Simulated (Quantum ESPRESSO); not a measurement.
WC in Quantum ESPRESSO: convergence with k mesh

Input of the first run (k mesh 2 × 2 × 1); the others differ in this setting and in those tied to it:

File pw.in:

```
&CONTROL
  calculation = 'scf'
  prefix = 'pwscf'
  outdir = './tmp'
  pseudo_dir = './pseudo'
  tprnfor = .true.
  tstress = .true.
  disk_io = 'nowf'
/
&SYSTEM
  ibrav = 0
  nat = 2
  ntyp = 2
  ecutwfc = 82
  nbnd = 15
  occupations = 'smearing'
  smearing = 'fd'
  degauss = 0.00999582
/
&ELECTRONS
  conv_thr = 4d-10
  electron_maxstep = 120
  mixing_beta = 0.5
/
ATOMIC_SPECIES
W    183.8400 W.upf
C     12.0110 C.upf
CELL_PARAMETERS angstrom
   1.6403461100   -2.1180379000    0.0000000000
   1.6403461100    2.1180379000    0.0000000000
   0.0000000000    0.0000000000    4.3094211000
ATOMIC_POSITIONS crystal
W      0.5000000000    0.5000000000    0.5000000000
C      0.0000000000    0.0000000000    0.0000000000
K_POINTS automatic
2 2 1 0 0 0
```

Potentials or basis: PseudoDojo 0.4 SR PBE stringent.

Command:

```console
$ OMP_NUM_THREADS=1 pw.x -in pw.in > pw.out
```

The cell was built by a generator and needn't be a form met in nature.

Hardware: 1 thread of Arm Neoverse V2 (shared host).

```tsv
k mesh	energy less the tightest run, at zero smearing (meV/atom)	pressure (GPa)	SCF cycles	CPU time (s)	peak memory (GiB)
2 × 2 × 1	-1096.82	-57.85	11	1.9	0.05
3 × 3 × 2	132.28	-31.56	11	4.2	0.05
4 × 4 × 3	107.85	-29.62	11	7.2	0.06
6 × 6 × 4	3.78	-33.04	10	18	0.07
8 × 8 × 4	-4.45	-31.41	9	25	0.09
9 × 9 × 5	-13.32	-32.08	9	31	0.09
10 × 10 × 6	2.77	-31.85	9	50	0.12
12 × 12 × 7	-1.96	-31.92	9	70	0.15
14 × 14 × 8	0.00	-31.72	9	110	0.22
```

Not settled before the last step: the energy (to 1 meV/atom), the pressure (to 0.1 GPa). Meshes of other sizes hit other points, so gaps and Fermi surfaces needn't settle smoothly. The tightest run that finished is the yardstick and may itself not be fully converged.

Caveat, for the tightest run too: the pressure on the cell as given is tens of GPa. The run has no spin-orbit coupling, so splittings on W are missing.

Quantum ESPRESSO was version 7.5.
